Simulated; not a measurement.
B2SbAs as one 8-atom ordering (Cm) on the zincblende lattice: a relaxation of cell and atoms (r2SCAN). The starting cell comes from a relaxation with PBE.

```yaml
crystal:
  lattice:
    - [5.9015590679, -1.7821450926, 0.0023432226]
    - [5.9015590679, 1.7821450926, 0.0023432226]
    - [-1.0706006907, 0.0, 6.096307858]
  atoms:
    - { symbol: As, position: [0.0016508861, 0.0016508861, 0.007765331] }
    - { symbol: Sb, position: [0.4983458091, 0.4983458091, 0.4941101036] }
    - { symbol: As, position: [0.7477317205, 0.7477317205, 0.245630964] }
    - { symbol: Sb, position: [0.2520969927, 0.2520969927, 0.7540960797] }
    - { symbol: B, position: [0.4467968196, 0.4467968196, 0.8320731228] }
    - { symbol: B, position: [0.928322198, 0.928322198, 0.2931583982] }
    - { symbol: B, position: [0.1824764364, 0.1824764364, 0.0771617237] }
    - { symbol: B, position: [0.6925791376, 0.6925791376, 0.546004277] }
kpoints:
  mp_grid: { grid: [6, 6, 4] }
hamiltonian:
  xc: r2scan
scf:
  occupations: { method: fermi_dirac, width: 0.02 }
relax:
  f_tol: 0.005
  cell: {}
output:
  write_density: true
  write_potential: true
  elf: true
  volumetric_format: npy
```

The trajectory has 6 recorded frames, each with positions in Å and forces in eV/Å. The last, and any step after a large change of cell, is solved on a basis re-selected at its cell; pressure is positive in compression.

Step 1: energy 0.0 meV/atom from step 1, largest force component 0.033 eV/Å, pressure -1.69 GPa
```xyz
8
Lattice="5.9016 -1.7821 0.0023 5.9016 1.7821 0.0023 -1.0706 0.0000 6.0963" Properties=species:S:1:pos:R:3:forces:R:3 pbc="T T T"
As    0.0112    0.0000    0.0473    0.0011    0.0000    0.0268
Sb    5.3530    0.0000    3.0146    0.0038    0.0000   -0.0261
As    8.5626    0.0000    1.5009   -0.0033    0.0000    0.0328
Sb    2.1682    0.0000    4.5984    0.0058    0.0000   -0.0323
B     4.3828    0.0000    5.0747   -0.0161    0.0000   -0.0100
B    10.6432    0.0000    1.7915    0.0133    0.0000    0.0168
B     2.0712    0.0000    0.4713   -0.0123    0.0000   -0.0120
B     7.5900    0.0000    3.3319    0.0075    0.0000    0.0040
```

Step 2: energy -1.1 meV/atom from step 1, largest force component 0.082 eV/Å, pressure +0.19 GPa
```xyz
8
Lattice="5.8694 -1.7749 0.0002 5.8694 1.7749 0.0002 -1.0669 0.0000 6.0590" Properties=species:S:1:pos:R:3:forces:R:3 pbc="T T T"
As    0.0094    0.0000    0.0465    0.0116    0.0000    0.0086
Sb    5.3242    0.0000    2.9938   -0.0070    0.0000    0.0123
As    8.5155    0.0000    1.4893    0.0023    0.0000    0.0136
Sb    2.1542    0.0000    4.5668    0.0055    0.0000    0.0195
B     4.3547    0.0000    5.0379    0.0262    0.0000    0.0621
B    10.5869    0.0000    1.7827   -0.0310    0.0000   -0.0817
B     2.0614    0.0000    0.4644   -0.0314    0.0000    0.0403
B     7.5464    0.0000    3.3124    0.0238    0.0000   -0.0746
```

Question: Estimate where the relaxation ends.

Answer:
Step 3: energy -1.2 meV/atom from step 1, largest force component 0.018 eV/Å, pressure +0.01 GPa
```xyz
8
Lattice="5.8737 -1.7729 0.0034 5.8737 1.7729 0.0034 -1.0644 0.0000 6.0685" Properties=species:S:1:pos:R:3:forces:R:3 pbc="T T T"
As    0.0119    0.0000    0.0487   -0.0109    0.0000   -0.0090
Sb    5.3274    0.0000    3.0020    0.0115    0.0000   -0.0033
As    8.5222    0.0000    1.4960    0.0002    0.0000    0.0010
Sb    2.1599    0.0000    4.5773   -0.0152    0.0000   -0.0118
B     4.3630    0.0000    5.0529    0.0073    0.0000    0.0114
B    10.5929    0.0000    1.7857   -0.0025    0.0000    0.0018
B     2.0621    0.0000    0.4683   -0.0079    0.0000    0.0133
B     7.5537    0.0000    3.3176    0.0175    0.0000   -0.0031
```

Step 4: energy -1.3 meV/atom from step 1, largest force component 0.010 eV/Å, pressure -0.03 GPa
```xyz
8
Lattice="5.8726 -1.7749 0.0011 5.8726 1.7749 0.0011 -1.0667 0.0000 6.0652" Properties=species:S:1:pos:R:3:forces:R:3 pbc="T T T"
As    0.0108    0.0000    0.0480    0.0031    0.0000    0.0065
Sb    5.3262    0.0000    2.9976   -0.0018    0.0000   -0.0020
As    8.5201    0.0000    1.4910    0.0035    0.0000    0.0105
Sb    2.1567    0.0000    4.5733   -0.0006    0.0000   -0.0064
B     4.3606    0.0000    5.0489   -0.0027    0.0000   -0.0081
B    10.5905    0.0000    1.7804   -0.0007    0.0000    0.0040
B     2.0606    0.0000    0.4685   -0.0052    0.0000   -0.0070
B     7.5527    0.0000    3.3123    0.0043    0.0000    0.0026
```

Step 5: energy -1.3 meV/atom from step 1, largest force component 0.003 eV/Å, pressure 0.00 GPa
```xyz
8
Lattice="5.8723 -1.7743 0.0018 5.8723 1.7743 0.0018 -1.0658 0.0000 6.0657" Properties=species:S:1:pos:R:3:forces:R:3 pbc="T T T"
As    0.0108    0.0000    0.0483   -0.0007    0.0000   -0.0014
Sb    5.3263    0.0000    2.9985    0.0009    0.0000    0.0011
As    8.5200    0.0000    1.4928   -0.0003    0.0000   -0.0032
Sb    2.1571    0.0000    4.5738   -0.0001    0.0000    0.0023
B     4.3608    0.0000    5.0495   -0.0003    0.0000    0.0001
B    10.5900    0.0000    1.7821   -0.0001    0.0000    0.0006
B     2.0603    0.0000    0.4685    0.0012    0.0000    0.0006
B     7.5528    0.0000    3.3137   -0.0006    0.0000   -0.0002
```

Step 6: energy -1.2 meV/atom from step 1, largest force component 0.003 eV/Å, pressure 0.00 GPa
```xyz
8
Lattice="5.8723 -1.7743 0.0018 5.8723 1.7743 0.0018 -1.0658 0.0000 6.0657" Properties=species:S:1:pos:R:3:forces:R:3 pbc="T T T"
As    0.0108    0.0000    0.0483   -0.0007    0.0000   -0.0014
Sb    5.3263    0.0000    2.9985    0.0009    0.0000    0.0012
As    8.5200    0.0000    1.4928   -0.0003    0.0000   -0.0032
Sb    2.1571    0.0000    4.5738   -0.0001    0.0000    0.0023
B     4.3608    0.0000    5.0495   -0.0003    0.0000    0.0001
B    10.5900    0.0000    1.7821   -0.0001    0.0000    0.0006
B     2.0603    0.0000    0.4685    0.0012    0.0000    0.0006
B     7.5528    0.0000    3.3137   -0.0006    0.0000   -0.0003
```

In 5 steps the volume changed by -1.4 %; between the first SCF and the last, each on a basis chosen for its cell, the energy fell by 1.2 meV an atom. At the end: the symmetry is Cm (No. 8, monoclinic); a = 11.745 Å, b = 3.549 Å, c = 6.159 Å, β = 99.9° in the conventional setting, 15.80 Å³ an atom. Around As lie 4 B at 2.09–2.12 Å; around Sb lie 4 B at 2.24–2.27 Å; around As lie 4 B at 2.06–2.13 Å; around Sb lie 4 B at 2.23–2.28 Å; around B lie 2 As at 2.12 Å and 2 Sb at 2.25–2.27 Å; around B lie 2 As at 2.09 Å and 2 Sb at 2.24 Å; around B lie 3 As at 2.09–2.13 Å and 1 Sb at 2.28 Å; around B lie 1 As at 2.06 Å and 3 Sb at 2.23–2.25 Å.

Run as `dft run input.yaml --threads 4 --pin off --max-ram 6451MiB --backend cpu --events-out ev --progress --plain --runs-dir out`.

Question: What wall time did it need on 4 threads of Arm Neoverse V2 (shared host), load about 0.9 per core, and how much host memory at the peak?

Answer: About 78 s, with a peak of 0.92 GiB.

The cell comes from a prototype generator: it can be a known phase or a hypothetical one. Spin polarisation is off.
